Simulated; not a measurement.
## Trial structures of MgTl2Se2

MgTl2Se2 was placed in 6 structures, borrowed from other compounds or built from prototypes, and relaxed with PBEsol and then r2SCAN+rVV10 in a PAW code, symmetry kept. Energies are static, from a final single point; gaps are the least over its mesh and special points. The cells were built from prototypes, so some may not be known phases; spin polarisation is off.

```json
{"start": "CaSi2Ni2 type (No. 139)", "ends in": "I4/mmm", "volume (Å³/atom)": "27.66", "energy, r2SCAN+rVV10 (meV/atom)": "705", "gap, r2SCAN+rVV10 (eV)": "metal", "shaken (PBEsol)": "falls 467 meV"}
{"start": "NbS2Cl2 type (No. 12)", "ends in": "Fmmm", "volume (Å³/atom)": "31.44", "energy, r2SCAN+rVV10 (meV/atom)": "129", "gap, r2SCAN+rVV10 (eV)": "1.24", "shaken (PBEsol)": "not tested"}
{"start": "CaMg2N2 type (No. 164)", "ends in": "P-3m1", "volume (Å³/atom)": "27.18", "energy, r2SCAN+rVV10 (meV/atom)": "0", "gap, r2SCAN+rVV10 (eV)": "0.12", "shaken (PBEsol)": "returns (10 atoms)"}
{"start": "CaBe2N2 type (No. 140)", "ends in": "I4/mcm", "volume (Å³/atom)": "29.83", "energy, r2SCAN+rVV10 (meV/atom)": "723", "gap, r2SCAN+rVV10 (eV)": "metal", "shaken (PBEsol)": "not tested"}
{"start": "NbSe2Cl2 type (No. 2)", "ends in": "C2/c", "volume (Å³/atom)": "29.01", "energy, r2SCAN+rVV10 (meV/atom)": "31", "gap, r2SCAN+rVV10 (eV)": "1.73", "shaken (PBEsol)": "not tested"}
{"start": "BaCu2S2 type (No. 139)", "ends in": "I4/mmm", "volume (Å³/atom)": "26.89", "energy, r2SCAN+rVV10 (meV/atom)": "637", "gap, r2SCAN+rVV10 (eV)": "metal", "shaken (PBEsol)": "not tested"}
```
Energies count from the lowest cell; the last column tells what a randomly displaced small cell does when relaxed without symmetry, which tests only the distortions that fit it.

Of the symmetric cells the lowest is the one started from CaMg2N2 type (No. 164), which ends in P-3m1 (No. 164), 31 meV an atom below the next (NbSe2Cl2 type (No. 2)). Other structures, not tried here, could lie lower.

The cells shaken are PBEsol's, whose volumes can differ from those tabled by ten per cent. The falls are PBEsol's, in meV an atom on the shaken cell's own mesh; a cell that falls isn't a minimum, and its place in the table may change once it distorts.

The cells in order of energy (the first three):
- CaMg2N2 type (No. 164): P-3m1, 27.18 Å³ an atom. Mg is surrounded by 6 Se at 2.76 Å; Tl is surrounded by 3 Se at 2.99 Å; Se is surrounded by 3 Mg at 2.76 Å and 3 Tl at 2.99 Å.
- NbSe2Cl2 type (No. 2): C2/c, 29.01 Å³ an atom. Mg has 4 Se at 2.57–2.60 Å; Tl has 3 Se at 3.14–3.15 Å; Tl has 3 Se at 3.13–3.15 Å; Se has 2 Mg at 2.57–2.60 Å and 3 Tl at 3.13–3.15 Å; Se has 2 Mg at 2.57–2.59 Å and 3 Tl at 3.14–3.15 Å.
- NbS2Cl2 type (No. 12): Fmmm, 31.44 Å³ an atom. Mg has 4 Se at 2.59 Å; Tl has 3 Tl at 3.22–3.41 Å and 4 Se at 3.29 Å; Tl has 2 Se at 2.90 Å and 2 Tl at 3.41 Å; Se has 2 Mg at 2.59 Å and 3 Tl at 2.90–3.29 Å.

The lowest symmetric cell:
```
Mg Tl Se
1.0
     4.00748    0.00000    0.00000
    -2.00374    3.47058    0.00000
     0.00000    0.00000    9.77146
Mg Tl Se
1 2 2
Direct
  0.00000 0.00000 0.50000
  0.33333 0.66667 0.84748
  0.66667 0.33333 0.15252
  0.33333 0.66667 0.34682
  0.66667 0.33333 0.65318
```

Spin-orbit coupling is left out; in compounds of Pb, Bi, Tl or Hg it can lower a gap by up to about 1 eV, split its edges or invert the bands.

Wall time of the runs with 5 to 10 atoms in the input: r2SCAN+rVV10 single point (6 runs), 26 to 48 s each; r2SCAN+rVV10 relaxation (6 runs), 60 s to 2.5 min each; PBEsol relaxation (8 runs), 50 s to 14 min each. They ran on 2 to 4 threads of various Arm Neoverse and Intel Xeon processors. Launch command of the longest: `dft run input.yaml --threads 2 --pin off --max-ram 2211MiB --backend cpu --events-out ev --progress --plain --runs-dir out`. Each time covers all that its run computed. The hosts were shared, and the program was a development build.
